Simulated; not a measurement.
Computed with DFT PBE, scalar-relativistic, plane waves, PAW. Settings: cutoff 420 eV, Γ-centred meshes spaced at most about 0.3 Å⁻¹, and about 0.25 Å⁻¹ or finer for metals (2π included), Gaussian smearing. No spin polarisation.

Temperature and zero-point effects are left out.

Question: Which of these relaxed structures of Si3B is the lowest in energy?
1.

```
CELL_PARAMETERS angstrom
3.38385 0.00000 0.00000
0.00000 7.24672 0.00000
0.00000 0.00000 5.27320
ATOMIC_POSITIONS crystal
Si 0.50000 0.73405 0.16166
Si 0.50000 0.26595 0.16166
Si 0.00000 0.76595 0.83834
Si 0.00000 0.23405 0.83834
Si 0.00000 0.50000 0.57335
Si 0.50000 0.00000 0.42665
B 0.50000 0.50000 0.36136
B 0.00000 0.00000 0.63864
```

2.

```
CELL_PARAMETERS angstrom
5.08605 0.00000 0.00000
1.44454 4.98625 0.00000
2.27730 -0.37268 4.67314
ATOMIC_POSITIONS crystal
Si 0.52398 0.65832 0.38381
Si 0.78621 0.20676 0.48154
Si 0.51282 0.89574 0.77124
Si 0.85618 0.38841 0.87181
Si 0.04129 0.68453 0.05605
Si 0.33895 0.11275 0.24286
B 0.05066 0.07318 0.04901
B 0.38990 0.48031 0.14368
```

Answer: 1. The other, cell 2, lies 232 meV/atom higher. Forms: cell 1 Pmmn; cell 2 P1. Counting Si atoms around B (those within 1.25 times the shortest such distance or 1.15 times the sum of covalent radii; a slash parts the counts of unlike sites): cell 1 has B 4; cell 2 has B 4/5. Cell 1 holds Si–Si nets (shortest 2.38 Å); cell 2 holds Si–Si bonds in all directions (shortest 2.39 Å). Origin: cell 1, invented; cell 2, invented, then shaken at random and relaxed again. Even the lowest of the cells shown lies +0.16 eV/atom against the elements.

Cells relaxed within their symmetry can be saddle points. Some types were kept out of the candidates beforehand, so the set may lack a known form.
